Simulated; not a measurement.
# armchair GaN nanoribbon (N = 5, H edges): bands under strain

Aim: is the armchair GaN nanoribbon (N = 5, H edges) a metal or a semiconductor?

Calculated with an electronic-structure code; DFT PBE, plane waves, PAW; relaxation of a wire's period, in the first sound run; inputs show where later runs differ.

**1. Starting point**

The cell holds 14 atoms: 5 Ga, 5 N and 4 H. Its edges and angles: a = 16.059 Å, b = 7.000 Å, c = 5.550 Å, α = 90.0°, β = 90.0°, γ = 90.0°. Vacuum lies along a and b. The structure's axis is c.

As a file:

```xyz
14
Lattice="16.0590 0.0000 0.0000 0.0000 7.0000 0.0000 0.0000 0.0000 5.5500" Properties=species:S:1:pos:R:3
Ga    4.8250    3.5000    0.0000
Ga    8.0293    3.5000    0.0000
Ga   11.2336    3.5000    0.0000
N     4.8250    3.5000    1.8500
N     8.0293    3.5000    1.8500
N    11.2336    3.5000    1.8500
H     3.9417    3.5000    2.3600
H    12.1170    3.5000    2.3600
Ga    6.4272    3.5000    2.7750
Ga    9.6315    3.5000    2.7750
N     6.4272    3.5000    4.6250
N     9.6315    3.5000    4.6250
H     3.5000    3.5000    4.7850
H    12.5586    3.5000    4.7850
```

**2. Relaxing the period**

Band widths follow the bond lengths, so the wire is relaxed first. The atoms and the third cell vector are free; the box across stays fixed as vacuum. A Fermi-Dirac smearing is set since the result may be a metal. The pressure printed is a third of the stress's trace over the whole box, vacuum included; only the stress along the axis is relaxed.

input.yaml

```yaml
crystal:
  lattice:
    - [16.059, 0.0, 0.0]
    - [0.0, 7.0, 0.0]
    - [0.0, 0.0, 5.55]
  atoms:
    - { symbol: Ga, position: [0.300455749, 0.5, 0.0] }
    - { symbol: Ga, position: [0.499988347, 0.5, 0.0] }
    - { symbol: Ga, position: [0.699520945, 0.5, 0.0] }
    - { symbol: "N", position: [0.300455749, 0.5, 0.333333333] }
    - { symbol: "N", position: [0.499988347, 0.5, 0.333333333] }
    - { symbol: "N", position: [0.699520945, 0.5, 0.333333333] }
    - { symbol: H, position: [0.245449465, 0.5, 0.425225225] }
    - { symbol: H, position: [0.754527229, 0.5, 0.425225225] }
    - { symbol: Ga, position: [0.400222048, 0.5, 0.5] }
    - { symbol: Ga, position: [0.599754646, 0.5, 0.5] }
    - { symbol: "N", position: [0.400222048, 0.5, 0.833333333] }
    - { symbol: "N", position: [0.599754646, 0.5, 0.833333333] }
    - { symbol: H, position: [0.217946323, 0.5, 0.862162162] }
    - { symbol: H, position: [0.782030371, 0.5, 0.862162162] }
kpoints:
  mp_grid: { grid: [1, 1, 15] }
scf:
  occupations: { method: fermi_dirac, width: 0.05 }
hamiltonian:
  xc: pbe
relax:
  cell: { fix: [a, b, alpha, beta, gamma] }
  max_steps: 45
  f_tol: 0.03
```

Command:

```sh
$ dft run input.yaml --threads 4 --pin off --max-ram 16384MiB --backend cpu --events-out ev --progress --plain --runs-dir out
```

Numbers of over 12 decimals in the logs are rounded to 6 here.

What it wrote:

```text
Engine: dft, aarch64-unknown-linux-gnu
Pseudopotentials: kind: paw
Pseudopotential: Ga, paw, valence charge 13, recommended cutoff 420 eV (normal), Ga.paw
Pseudopotential: N, paw, valence charge 5, recommended cutoff 420 eV (normal), N.paw
Pseudopotential: H, paw, valence charge 1, recommended cutoff 420 eV (normal), H.paw
Functional definition: PBE
  parameter kappa = 0.804
  parameter beta = 0.066725
  exchange = pbe_x(kappa = kappa, mu = beta*pi^2/3)
  correlation = pbe_c(beta = beta)
Crystal: 14 atoms, lattice volume = 623.892 Å³
Basis set: ecut = 420 eV, 12185 PW (Γ), exchange–correlation on 216×96×80 points (8 copies of the dense FFT grid, shifted against one another)
Bands: 61, of which v1, the nominal top of the filled ones, is band 47 counted from 1 (46 counted from 0)
Symmetry: 4 space group operations
Space group: Pmm2 (ITA 25), of the structure as read, at distance tolerance 8.5e-5 Å
k-points: 8 of 15 (time reversal used)
Non-local potential: Ga, projectors of the file, l = 0: 2, l = 1: 2, l = 2: 3, l = 3: 1
Non-local potential: N, projectors of the file, l = 0: 2, l = 1: 2, l = 2: 1
Non-local potential: H, projectors of the file, l = 0: 2, l = 1: 1
PAW form: soft (Blöchl's): semilocal exchange-correlation on the pseudo side does not see the compensation charge
PAW one-centre angular grid: Ga, 590 points (default); XC on 64 Gauss nodes
PAW one-centre angular grid: N, 110 points (default); XC on 64 Gauss nodes
PAW one-centre angular grid: H, 110 points (default); XC on 64 Gauss nodes
Initial density: superposition of atomic densities (neutral atoms: chi_scale 0, normalization atom), corrected by the library's trained network
Initial wavefunctions: pseudopotential atomic-orbital guess
Functional: x = pbe(κ = 0.804, μ = 0.219515), c = pbe(β = 0.066725)
SCF iter   1: F=—  HF=-20899.236981 eV  |F-HF|=—  |Δ(HF+E_count)|=         —  Δρ=2.04e-3  dr2=1.82e-2  ethr=1.77e-3  ⟨swp⟩=6.2  Hψ=2180  notcnv=0  defer=6
preconditioner: auto → Resta (q_TF=auto, 1.990 Å⁻¹)  ε∞=1.9  [insulator: Δε(μ)=2.836 eV  Ē_g=14.836 eV  σ=0.050 eV  W_gap=1.00  n_scr=84 (ndim 8)  ℏωp=14.4 eV  f_vac=0.658  D(μ)=0.00/eV (n_scr^D=0)  ε∞_Penn≈1.9  vacuum switching on, ρ_ref=1.6e-2 e/Å³]
SCF iter   2: F=—  HF=-20899.246777 eV  |F-HF|=—  |Δ(HF+E_count)|=   9.80e-3  Δρ=8.91e-4  dr2=4.24e-3  ethr=1.94e-5  ⟨swp⟩=2.0  Hψ=754  notcnv=0  defer=66
SCF iter   3: F=—  HF=-20899.250347 eV  |F-HF|=—  |Δ(HF+E_count)|=   3.57e-3  Δρ=5.05e-4  dr2=1.22e-3  ethr=4.51e-6  ⟨swp⟩=2.0  Hψ=715  notcnv=0  defer=66
SCF iter   4: F=—  HF=-20899.250993 eV  |F-HF|=—  |Δ(HF+E_count)|=   6.46e-4  Δρ=9.93e-5  dr2=6.57e-5  ethr=1.30e-6  ⟨swp⟩=2.6  Hψ=844  notcnv=0  defer=66
SCF iter   5: F=—  HF=-20899.250965 eV  |F-HF|=—  |Δ(HF+E_count)|=   2.77e-5  Δρ=6.03e-5  dr2=2.59e-5  ethr=6.99e-8  ⟨swp⟩=2.1  Hψ=859  notcnv=0  defer=66
SCF iter   6: F=—  HF=-20899.250965 eV  |F-HF|=—  |Δ(HF+E_count)|=   4.17e-7  Δρ=1.71e-5  dr2=1.71e-6  ethr=2.75e-8  ⟨swp⟩=2.0  Hψ=564  notcnv=0  defer=66
SCF iter   7: F=—  HF=-20899.250967 eV  |F-HF|=—  |Δ(HF+E_count)|=   1.78e-6  Δρ=7.89e-6  dr2=3.67e-7  ethr=1.82e-9  ⟨swp⟩=2.0  Hψ=798  notcnv=0  defer=66
SCF iter   8: F=-20899.250967 eV  HF=-20899.250967 eV  |F-HF|=3.01e-8  |Δ(HF+E_count)|=   9.78e-8  Δρ=1.44e-6  dr2=1.03e-8  ethr=1.06e-10  ⟨swp⟩=5.0  Hψ=1716  notcnv=0
SCF 1 converged in 8 iterations: F = -20899.250967 eV  dr2 = 1.03e-8
  greatest PAW one-centre occupation: 0.996 electrons in one spin orbital (limit 2), on the Ga atom at site 0 (counted from 0), in its partial waves of l = 2
relax step   1: F+E_penalty+E_count = -20899.25096664 eV  Δ(F+E_penalty+E_count) = +0.000e0 eV  max|allowed force component| = 5.449e-1 eV/Å  Δτ_max = 0.0000 Å  P = +0.110 GPa  Ω = 623.892 Å³  fix = [a, b, alpha, beta, gamma]  reactions: a +0.065, b +0.176 GPa  (8 SCF iters, dr2 threshold 1.00e-7 eV, accepted)
Crystal: 14 atoms, lattice volume = 625.214 Å³
Basis set: ecut = 420 eV, 12201 PW (Γ), exchange–correlation on 216×96×80 points (8 copies of the dense FFT grid, shifted against one another)
Initial density: handed on by an earlier stage of this run
Initial wavefunctions: those handed on with the density
iter 1 solved again at ethr=8.33e-5 eV; its pass at ethr=3.10e-3 eV (dr2=7.83e-2 eV) is discarded
SCF iter   1: F=—  HF=-20899.359983 eV  |F-HF|=—  |Δ(HF+E_count)|=         —  Δρ=4.12e-3  dr2=8.36e-2  ethr=8.33e-5  ⟨swp⟩=2.1  Hψ=2324  notcnv=0
preconditioner: auto → Resta (q_TF=auto, 1.989 Å⁻¹)  ε∞=1.9  [insulator: Δε(μ)=2.898 eV  Ē_g=14.822 eV  σ=0.050 eV  W_gap=1.00  n_scr=84 (ndim 8)  ℏωp=14.4 eV  f_vac=0.657  D(μ)=0.00/eV (n_scr^D=0)  ε∞_Penn≈1.9  vacuum switching on, ρ_ref=1.6e-2 e/Å³]
SCF iter   2: F=—  HF=-20899.338375 eV  |F-HF|=—  |Δ(HF+E_count)|=   2.16e-2  Δρ=1.92e-3  dr2=1.21e-2  ethr=8.33e-5  ⟨swp⟩=2.5  Hψ=745  notcnv=0
SCF iter   3: F=—  HF=-20899.337518 eV  |F-HF|=—  |Δ(HF+E_count)|=   8.57e-4  Δρ=9.53e-4  dr2=5.43e-3  ethr=1.28e-5  ⟨swp⟩=2.1  Hψ=863  notcnv=0
SCF iter   4: F=—  HF=-20899.336538 eV  |F-HF|=—  |Δ(HF+E_count)|=   9.80e-4  Δρ=2.84e-4  dr2=2.81e-4  ethr=5.78e-6  ⟨swp⟩=2.0  Hψ=771  notcnv=0
SCF iter   5: F=—  HF=-20899.336486 eV  |F-HF|=—  |Δ(HF+E_count)|=   5.25e-5  Δρ=9.89e-5  dr2=5.11e-5  ethr=2.99e-7  ⟨swp⟩=2.0  Hψ=747  notcnv=0
SCF iter   6: F=—  HF=-20899.336484 eV  |F-HF|=—  |Δ(HF+E_count)|=   1.13e-6  Δρ=2.64e-5  dr2=3.10e-6  ethr=5.44e-8  ⟨swp⟩=2.0  Hψ=735  notcnv=0
SCF iter   7: F=-20899.336486 eV  HF=-20899.336486 eV  |F-HF|=1.14e-8  |Δ(HF+E_count)|=   1.44e-6  Δρ=9.31e-6  dr2=4.95e-7  ethr=1.49e-9  ⟨swp⟩=5.0  Hψ=1706  notcnv=0
SCF 2 converged in 7 iterations: F = -20899.336486 eV  dr2 = 4.95e-7
relax step   2: F+E_penalty+E_count = -20899.33648589 eV  Δ(F+E_penalty+E_count) = -8.552e-2 eV  max|allowed force component| = 2.347e-1 eV/Å  Δτ_max = 0.0503 Å  P = +0.045 GPa  Ω = 625.214 Å³  energy of the carried Pulay correction = -8.330e-4 eV  fix = [a, b, alpha, beta, gamma]  reactions: a +0.005, b +0.175 GPa  (7 SCF iters, dr2 threshold 1.40e-6 eV, accepted)
Crystal: 14 atoms, lattice volume = 626.477 Å³
Basis set: ecut = 420 eV, 12229 PW (Γ), exchange–correlation on 216×96×80 points (8 copies of the dense FFT grid, shifted against one another)
iter 1 solved again at ethr=1.56e-5 eV; its pass at ethr=3.10e-3 eV (dr2=1.47e-2 eV) is discarded
SCF iter   1: F=—  HF=-20899.347375 eV  |F-HF|=—  |Δ(HF+E_count)|=         —  Δρ=1.62e-3  dr2=1.26e-2  ethr=1.56e-5  ⟨swp⟩=2.9  Hψ=2064  notcnv=0
preconditioner: auto → Resta (q_TF=auto, 1.989 Å⁻¹)  ε∞=1.9  [insulator: Δε(μ)=2.903 eV  Ē_g=14.809 eV  σ=0.050 eV  W_gap=1.00  n_scr=84 (ndim 8)  ℏωp=14.4 eV  f_vac=0.657  D(μ)=0.00/eV (n_scr^D=0)  ε∞_Penn≈1.9  vacuum switching on, ρ_ref=1.6e-2 e/Å³]
SCF iter   2: F=—  HF=-20899.344219 eV  |F-HF|=—  |Δ(HF+E_count)|=   3.16e-3  Δρ=7.01e-4  dr2=1.63e-3  ethr=1.34e-5  ⟨swp⟩=2.0  Hψ=634  notcnv=0
SCF iter   3: F=—  HF=-20899.344147 eV  |F-HF|=—  |Δ(HF+E_count)|=   7.21e-5  Δρ=3.71e-4  dr2=8.50e-4  ethr=1.73e-6  ⟨swp⟩=2.0  Hψ=855  notcnv=0
SCF iter   4: F=—  HF=-20899.343938 eV  |F-HF|=—  |Δ(HF+E_count)|=   2.09e-4  Δρ=1.07e-4  dr2=3.96e-5  ethr=9.05e-7  ⟨swp⟩=2.0  Hψ=644  notcnv=0
SCF iter   5: F=—  HF=-20899.343945 eV  |F-HF|=—  |Δ(HF+E_count)|=   7.55e-6  Δρ=3.23e-5  dr2=5.83e-6  ethr=4.21e-8  ⟨swp⟩=2.0  Hψ=849  notcnv=0
SCF iter   6: F=-20899.343945 eV  HF=-20899.343946 eV  |F-HF|=2.43e-7  |Δ(HF+E_count)|=   4.32e-7  Δρ=1.18e-5  dr2=7.90e-7  ethr=1.49e-9  ⟨swp⟩=5.0  Hψ=1715  notcnv=0
SCF 3 converged in 6 iterations: F = -20899.343945 eV  dr2 = 7.90e-7
relax step   3: F+E_penalty+E_count = -20899.34394546 eV  Δ(F+E_penalty+E_count) = -7.460e-3 eV  max|allowed force component| = 5.356e-2 eV/Å  Δτ_max = 0.0227 Å  P = +0.056 GPa  Ω = 626.477 Å³  energy of the carried Pulay correction = -1.627e-3 eV  fix = [a, b, alpha, beta, gamma]  reactions: a +0.028, b +0.174 GPa  (6 SCF iters, dr2 threshold 1.40e-6 eV, accepted)
[...]
relax step   4: F+E_penalty+E_count = -20899.34412894 eV  Δ(F+E_penalty+E_count) = -1.835e-4 eV  max|allowed force component| = 2.378e-2 eV/Å  Δτ_max = 0.0036 Å  P = +0.058 GPa  Ω = 626.667 Å³  energy of the carried Pulay correction = -1.747e-3 eV  fix = [a, b, alpha, beta, gamma]  reactions: a -0.011, b +0.173 GPa  (5 SCF iters, dr2 threshold 1.79e-7 eV, accepted)
Initial wavefunctions: pseudopotential atomic-orbital guess (no wavefunctions were taken with the density)
iter 1 solved again at ethr=1.30e-7 eV; its pass at ethr=3.10e-3 eV (dr2=1.22e-4 eV) is discarded
SCF iter   1: F=—  HF=-20899.342057 eV  |F-HF|=—  |Δ(HF+E_count)|=         —  Δρ=7.34e-5  dr2=1.07e-6  ethr=1.30e-7  ⟨swp⟩=3.9  Hψ=3547  notcnv=0
preconditioner: auto → Resta (q_TF=auto, 1.989 Å⁻¹)  ε∞=1.9  [insulator: Δε(μ)=2.915 eV  Ē_g=14.802 eV  σ=0.050 eV  W_gap=1.00  n_scr=84 (ndim 8)  ℏωp=14.4 eV  f_vac=0.657  D(μ)=0.00/eV (n_scr^D=0)  ε∞_Penn≈1.9  vacuum switching on, ρ_ref=1.6e-2 e/Å³]
SCF iter   2: F=—  HF=-20899.344526 eV  |F-HF|=—  |Δ(HF+E_count)|=   2.47e-3  Δρ=3.68e-5  dr2=2.96e-7  ethr=1.14e-9  ⟨swp⟩=3.0  Hψ=938  notcnv=0
SCF iter   3: F=—  HF=-20899.345501 eV  |F-HF|=—  |Δ(HF+E_count)|=   9.75e-4  Δρ=1.54e-5  dr2=5.74e-8  ethr=3.15e-10  ⟨swp⟩=3.0  Hψ=892  notcnv=0
SCF iter   4: F=—  HF=-20899.345800 eV  |F-HF|=—  |Δ(HF+E_count)|=   2.99e-4  Δρ=9.25e-7  dr2=4.67e-9  ethr=6.11e-11  ⟨swp⟩=3.0  Hψ=939  notcnv=0
SCF iter   5: F=—  HF=-20899.345803 eV  |F-HF|=—  |Δ(HF+E_count)|=   2.34e-6  Δρ=6.71e-7  dr2=3.21e-9  ethr=4.96e-12  ⟨swp⟩=3.0  Hψ=908  notcnv=0
SCF iter   6: F=—  HF=-20899.345803 eV  |F-HF|=—  |Δ(HF+E_count)|=   2.80e-8  Δρ=2.12e-7  dr2=3.76e-10  ethr=3.42e-12  ⟨swp⟩=2.1  Hψ=847  notcnv=0
SCF iter   7: F=-20899.345803 eV  HF=-20899.345803 eV  |F-HF|=7.28e-12  |Δ(HF+E_count)|=  1.46e-10  Δρ=4.90e-8  dr2=1.02e-11  ethr=1.00e-12  ⟨swp⟩=5.0  Hψ=1646  notcnv=0
SCF 5 converged in 7 iterations: F = -20899.345803 eV  dr2 = 1.02e-11
  greatest PAW one-centre occupation: 0.996 electrons in one spin orbital (limit 2), on the Ga atom at site 2 (counted from 0), in its partial waves of l = 2
relax step   5: F+E_penalty+E_count = -20899.34580254 eV  Δ(F+E_penalty+E_count) = -1.674e-3 eV  max|allowed force component| = 2.392e-2 eV/Å  Δτ_max = 0.0000 Å  P = +0.061 GPa  Ω = 626.667 Å³  fix = [a, b, alpha, beta, gamma]  reactions: a -0.014, b +0.184 GPa  stress off target by 1.26e-2 GPa on what of the cell is left free  SCF on the basis re-selected at this cell (its energy is not comparable with the rows above)  (7 SCF iters)
basis re-selected at this cell: Δ(F+E_penalty+E_count) = -1.674e-3 eV, ΔP = +0.003 GPa vs the last step (what re-selecting the basis moved, of the pressure what is left beyond the Pulay correction that the steps carried, after the strain that the cell walked since its last selection, with what the two solves' SCF thresholds leave and, on support functions, any second-order correction that the steps lacked; it is no m [...]
SCF converged after 7 iterations
Free energy (F): -20899.345803 eV
Harris-Foulkes:  -20899.345803 eV  (|F-HF|=7.28e-12)
Internal energy: -20899.345803 eV  (E = F + TS)
E sigma→0 (E₀):  -20899.345803 eV
Fermi energy:    -1.104474 eV
--- Per-component energies (eV) ---
  E_band       = -1134.280079
  E_kinetic    = 1278.300746
  E_local      = -33031.146523  (includes V_loc(G=0)·N_el)
  E_nonlocal   = 2367.448884
  E_hartree    = 15562.922500
  E_xc         = -673.824811
  E_vxc        = -707.382358  (∫ρ·V_xc dr)
  E_paw        = -10591.124007  (= ΣΔE_a)
  E_vpaw       = -2167.340637  (= ΣTr[D̂ρ^β])
  E_aug_tail   = -0.005242  (compensation charges beyond the density's cutoff)
  E_ewald      = 4188.082651
  E_smearing   = -0.000000  (= −TS)
  E_closure    = -0.000000  (closes the sum)
  Σ components = -20899.345803   (vs F -20899.345803, Δ=0.00e0)
--- Forces (eV/Å), atoms counted from 1 ---
  atom   1  Ga    -0.00315326     0.00000000    -0.00671575
  atom   2  Ga     0.00000000     0.00000000    -0.00154689
  atom   3  Ga     0.00315326     0.00000000    -0.00671575
  atom   4  N     -0.01205950     0.00000000     0.02391587
  atom   5  N      0.00000000     0.00000000     0.00331990
  atom   6  N      0.01205950     0.00000000     0.02391587
  atom   7  H      0.01681481     0.00000000    -0.01583037
  atom   8  H     -0.01681481     0.00000000    -0.01583037
  atom   9  Ga     0.00356394     0.00000000    -0.00524202
  atom  10  Ga    -0.00356394     0.00000000    -0.00524202
  atom  11  N      0.00229824     0.00000000     0.00438227
  atom  12  N     -0.00229824     0.00000000     0.00438227
  atom  13  H      0.00002810     0.00000000    -0.00139657
  atom  14  H     -0.00002810     0.00000000    -0.00139657
  max |Σ_I F_I| component: 1.48e-7 eV/Å
--- Stress (GPa, compression-positive) ---
       -0.013582       0.000000       0.000000
        0.000000       0.184156       0.000000
        0.000000       0.000000       0.012632
  P = ⅓ Tr σ = 0.0611 GPa (0.611 kbar)
--- Relaxed structure (4 steps of the walk, 4 accepted, 1 SCFs on fresh bases) ---
  F+E_penalty+E_count = -20899.34580254 eV   max|allowed force component| = 2.392e-2 eV/Å   (the final SCF, on the basis selected at the relaxed cell)
  cell:  # Å, volume = 626.6673 Å³
    - [16.059, 0.0, 0.0]
    - [0.0, 7.0, 0.0]
    - [0.0, 0.0, 5.574687]
  atoms:
    - { symbol: Ga, position: [0.298652, 0.5, -0.00189783] }
    - { symbol: Ga, position: [0.499988347, 0.5, 0.00566172] }
    - { symbol: Ga, position: [0.701325, 0.5, -0.00189783] }
    - { symbol: N, position: [0.304276, 0.5, 0.326470] }
    - { symbol: N, position: [0.499988347, 0.5, 0.338204] }
    - { symbol: N, position: [0.695701, 0.5, 0.326470] }
    - { symbol: H, position: [0.249482, 0.5, 0.418613] }
    - { symbol: H, position: [0.750495, 0.5, 0.418613] }
    - { symbol: Ga, position: [0.400535, 0.5, 0.506127] }
    - { symbol: Ga, position: [0.599441, 0.5, 0.506127] }
    - { symbol: N, position: [0.399773, 0.5, 0.838572] }
    - { symbol: N, position: [0.600204, 0.5, 0.838572] }
    - { symbol: H, position: [0.214260, 0.5, 0.860903] }
    - { symbol: H, position: [0.785716, 0.5, 0.860903] }
```

It took 35 s on 4 threads of Arm Neoverse V1, shared host; peak memory 1.1 GiB; 2.2 min of CPU time.

The steps of the relaxation:

| step | energy less that of the first step (eV) | largest force component (eV/Å) | pressure (GPa) | volume (Å³) |
| --- | --- | --- | --- | --- |
| 1 | 0.0000 | 0.5449 | 0.11 | 623.89 |
| 2 | -0.0855 | 0.2347 | 0.05 | 625.21 |
| 3 | -0.0930 | 0.0536 | 0.06 | 626.48 |
| 4 | -0.0932 | 0.0238 | 0.06 | 626.67 |
| 5* | -0.0948 | 0.0239 | 0.06 | 626.67 |

Relaxation steps marked * repeat the geometry before them on a plane-wave basis chosen anew for their cell, so energy and pressure can jump there.

The run keeps the 4 symmetry operations that it works with, so distortions that break them were not tested.

| cell as run | before | after | change |
| --- | --- | --- | --- |
| c (Å) | 5.550 | 5.575 | +0.4 % |

The atoms that moved most (Å, along periodic axes as changes of fractional coordinates times the final cell, across vacuum about the mean position):

| atom | dx | dy | dz | length |
| --- | --- | --- | --- | --- |
| H7 | 0.065 | 0.000 | -0.037 | 0.075 |
| H8 | -0.065 | 0.000 | -0.037 | 0.075 |
| N4 | 0.061 | 0.000 | -0.038 | 0.072 |
| N6 | -0.061 | 0.000 | -0.038 | 0.072 |
| H13 | -0.059 | 0.000 | -0.007 | 0.060 |
| H14 | 0.059 | 0.000 | -0.007 | 0.060 |
| Ga10 | -0.005 | 0.000 | 0.034 | 0.035 |
| Ga9 | 0.005 | 0.000 | 0.034 | 0.035 |

Final coordinates:

```xyz
14
Lattice="16.0590 0.0000 0.0000 0.0000 7.0000 0.0000 0.0000 0.0000 5.5747" Properties=species:S:1:pos:R:3
Ga    4.7961    3.5000   -0.0106
Ga    8.0293    3.5000    0.0316
Ga   11.2626    3.5000   -0.0106
N     4.8864    3.5000    1.8200
N     8.0293    3.5000    1.8854
N    11.1723    3.5000    1.8200
H     4.0064    3.5000    2.3336
H    12.0522    3.5000    2.3336
Ga    6.4322    3.5000    2.8215
Ga    9.6264    3.5000    2.8215
N     6.4200    3.5000    4.6748
N     9.6387    3.5000    4.6748
H     3.4408    3.5000    4.7993
H    12.6178    3.5000    4.7993
```

This step gave:

| Quantity | Value |
| --- | --- |
| cell length along the wire | 5.575 Å |

The cell's length comes to 5.575 Å with spin left out.

(Part 1 of 3 ends here.)

[Logs are printed without paths, hosts, clocks, repeated set-up lines and the standing remarks that a program may print on its own settings, such as how far it seeks lower states.]

[Hosts, paths, dates, database ids (printed as entryN), source tags and the programs' standing remarks are cut or masked in the printed files.]
